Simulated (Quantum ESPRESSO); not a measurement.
The system is TaO2.

```xyz
3
Lattice="2.9652 0.0000 0.0000 -1.4826 2.5679 0.0000 0.0000 0.0000 4.7835" Properties=species:S:1:pos:R:3 pbc="T T T"
Ta    0.0000    0.0000    0.0000
O     0.0000    1.7120    1.2054
O     1.4826    0.8560    3.5780
```

The cell comes from a database or a generator and needn't be the stable form of this composition.

Program: Quantum ESPRESSO 7.5. Alike in all runs: task single point; level PBE+U; potentials or basis GBRV 1.5 PBE; cell as given; k mesh 3 × 3 × 2; cutoff (eV) 612; smearing gaussian 0.05 eV; the mesh is coarse, so values aren't converged.

Problem. Order these runs on this cell by their pressure, lowest first.
A. spin off; U Ta d U = 6 eV; magnetic state asked for nm
B. spin collinear, ferromagnetic start; U Ta d U = 1 eV; magnetic state asked for free
C. spin collinear, ferromagnetic start; U Ta d U = 7 eV; magnetic state asked for free

Solution. B (2.1 GPa), A (5.5 GPa), C (12.1 GPa).

Caveats: all runs use coarse meshes; an odd number of electrons without spin polarisation forces a metal (some runs); a magnetic or distorted state may lie lower (some runs); U without spin polarisation on a metal has little footing (some runs).

Not every run made on this cell is shown here.

Run times: 3 timed runs behind this (PBE+U single point; inputs of 3 atoms) took 13 to 24 s of wall time each, on one thread of Intel Xeon at 2.7 GHz. The hosts were shared, so the times are rough.
